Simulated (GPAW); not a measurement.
The system is CrBr2.

```
CELL_PARAMETERS angstrom
0.00000 3.30753 3.30753
3.30753 0.00000 3.30753
3.30753 3.30753 0.00000
ATOMIC_POSITIONS crystal
Cr 0.00000 0.00000 0.00000
Br 0.25000 0.25000 0.25000
Br 0.75000 0.75000 0.75000
```

Measurements of this composition are mostly on another form, of space group No. 12.

Program: GPAW 26.7.0. Alike in all runs: task single point; cell as given; k mesh 5 × 5 × 5; cutoff (eV) 600; smearing gaussian 0.05 eV.

Q: Order these runs on this cell by their pressure, lowest first.
A. level PBEsol+U; potentials or basis PAW data sets generated in the run's folder for this functional, pw; spin off; U Cr d U = 7 eV
B. level PBE+U; potentials or basis GPAW PAW data sets (gpaw-data 1.2.1), pw; spin collinear, ferromagnetic start; U Cr d U = 6 eV
C. level PBEsol; potentials or basis PAW data sets generated in the run's folder for this functional, pw; spin collinear, ferromagnetic start; fixed moment (μB) 1.0

A: C (-9.1 GPa), A (-0.6 GPa), B (5.0 GPa).

Caveats: the total moment is fixed, so each spin has its own Fermi level (some runs).

Wall-clock times with 3 atoms in the input: PBEsol+U single point, 11 s; PBE+U single point, 16 s; PBEsol single point, 22 s. They ran on one thread of Intel Xeon 6975P-C (Granite Rapids). Each time covers all that its run computed. The hosts were shared with other jobs.
